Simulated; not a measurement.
Space group P-3m1 (No. 164). a = 3.640 Å, b = 3.640 Å, c = 7.856 Å, α = 90.00°, β = 90.00°, γ = 120.00°
```csv
atom,site,symmetry,x,y,z
Cd,1a,-3m.,0.0000,0.0000,0.0000
In,2d,3m.,0.3333,0.6667,0.3111
O,2d,3m.,0.3333,0.6667,0.6115
```

Equation of state of this CdIn2O2 structure (not necessarily the ground state), with shape and atoms relaxed at each volume where symmetry leaves them free. It has no gap at any of these volumes. Computed with DFT PBE, scalar-relativistic, plane waves, PAW.

Settings: cutoff 420 eV, Γ-centred mesh 12×12×4 on the computed 5-atom cell, Gaussian smearing of 0.10 eV; no spin polarisation.

```json
{"V (Å³/atom)": "15.865", "E − E(largest V) (meV/atom)": "37.88", "P (GPa)": "11.22"}
{"V (Å³/atom)": "16.406", "E − E(largest V) (meV/atom)": "6.53", "P (GPa)": "7.51"}
{"V (Å³/atom)": "16.947", "E − E(largest V) (meV/atom)": "-13.43", "P (GPa)": "4.45"}
{"V (Å³/atom)": "17.487", "E − E(largest V) (meV/atom)": "-24.04", "P (GPa)": "1.98"}
{"V (Å³/atom)": "18.028", "E − E(largest V) (meV/atom)": "-27.30", "P (GPa)": "0.02"}
{"V (Å³/atom)": "18.569", "E − E(largest V) (meV/atom)": "-24.45", "P (GPa)": "-1.67"}
{"V (Å³/atom)": "19.110", "E − E(largest V) (meV/atom)": "-16.46", "P (GPa)": "-2.98"}
{"V (Å³/atom)": "19.831", "E − E(largest V) (meV/atom)": "0.00", "P (GPa)": "-4.19"}
```

Task: Fit a third-order Birch–Murnaghan equation, E = E0 + (9V0B0/16)·[(x − 1)³B0' + (x − 1)²(6 − 4x)] with x = (V0/V)^(2/3), to E(V).

Result: V0 = 18.02 Å³/atom, B0 = 60 GPa, B0' = 6.0.

The cell was found from a structure generator's guess, not taken from experiment.

Of two of the runs behind this (PBE cell relaxation; inputs of 5 atoms), the shorter took 30 s of wall time and the longer 96 s, on one thread of Arm Neoverse V2. Launch command: `dft run input.yaml --threads 1 --pin off --max-ram 2560MiB --backend cpu --events-out ev --progress --plain --runs-dir out`. The hosts were shared, and the program was a development build.
